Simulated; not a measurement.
**Polymorphs and borrowed structures of ZnAuBr3**

ZnAuBr3 was placed in 4 structures, borrowed from other compounds or built from prototypes, and relaxed with PBEsol and then r2SCAN+rVV10 in a plane-wave code, symmetry kept. Energies are static, from a final single point; gaps are the least over its mesh and special points. No spin polarisation and no zero-point or thermal terms; whether a cell exists isn't addressed.

```csv
start,ends in,volume (Å³/atom),"energy, r2SCAN+rVV10 (meV/atom)","gap, r2SCAN+rVV10 (eV)",shaken (PBEsol)
NaNbO3 type (No. 148),R-3,24.85,0,1.85,not tested
NaNbO3 type (No. 161),R-3c,27.57,105,0.13,not tested
SrTiO3 type (No. 140),I4/mcm,27.75,557,metal,not tested
KZnF3 type (No. 221),Pm-3m,28.55,649,metal,falls 581 meV
```
Energies count from the lowest cell; the last column tells what a randomly displaced small cell does when relaxed without symmetry, which tests only the distortions that fit it.

Of the symmetric cells the lowest is the one started from NaNbO3 type (No. 148), which ends in R-3 (No. 148), 105 meV an atom below the next (NaNbO3 type (No. 161)). Other structures, not tried here, could lie lower.

The cells shaken are PBEsol's, whose volumes can differ from those tabled by ten per cent. The falls are PBEsol's, in meV an atom on the shaken cell's own mesh; a cell that falls isn't a minimum, and its place in the table may change once it distorts.

The cells in order of energy (the first three):
- NaNbO3 type (No. 148): R-3, 24.85 Å³ an atom. Zn has 6 Br at 2.62–2.63 Å; Au has 3 Br at 2.57 Å; Br has 1 Au at 2.57 Å and 2 Zn at 2.62–2.63 Å.
- NaNbO3 type (No. 161): R-3c, 27.57 Å³ an atom. Zn has 3 Br at 2.34 Å; Au has 6 Br at 2.83 Å; Br has 1 Zn at 2.34 Å and 2 Au at 2.83 Å.
- SrTiO3 type (No. 140): I4/mcm, 27.75 Å³ an atom. Around Zn lie 4 Br at 2.96 Å; around Au lie 6 Br at 2.47–2.84 Å; around Br lie 2 Au at 2.84 Å and 2 Zn at 2.96 Å; around Br lie 2 Au at 2.47 Å.

The lowest symmetric cell:
```yaml
crystal:
  lattice:
    - [3.39368, 1.95934, 6.22785]
    - [-3.39368, 1.95934, 6.22785]
    - [0.00000, -3.91868, 6.22785]
  atoms:
    - { symbol: Zn, position: [0.66606, 0.66606, 0.66606] }
    - { symbol: Zn, position: [0.33394, 0.33394, 0.33394] }
    - { symbol: Au, position: [0.92271, 0.92271, 0.92271] }
    - { symbol: Au, position: [0.07729, 0.07729, 0.07729] }
    - { symbol: Br, position: [0.08010, 0.70534, 0.46102] }
    - { symbol: Br, position: [0.70534, 0.46102, 0.08010] }
    - { symbol: Br, position: [0.46102, 0.08010, 0.70534] }
    - { symbol: Br, position: [0.91990, 0.29466, 0.53898] }
    - { symbol: Br, position: [0.29466, 0.53898, 0.91990] }
    - { symbol: Br, position: [0.53898, 0.91990, 0.29466] }
```

Spin-orbit coupling is left out, which matters wherever the heavy atoms make up the band edges.

Wall time of the runs with 5 to 10 atoms in the input: r2SCAN+rVV10 single point (4 runs), 14 to 44 s each; PBEsol relaxation (5 runs), 6.9 s to 18 min each; r2SCAN+rVV10 relaxation (4 runs), 25 s to 2 min each. They ran on 2 to 4 threads of various Arm Neoverse and Intel Xeon processors. Launch command of the longest: `dft run input.yaml --threads 2 --pin off --max-ram 2211MiB --backend cpu --events-out ev --progress --plain --runs-dir out`. This isn't a like-for-like benchmark. The hosts were shared, and the program was a development build.
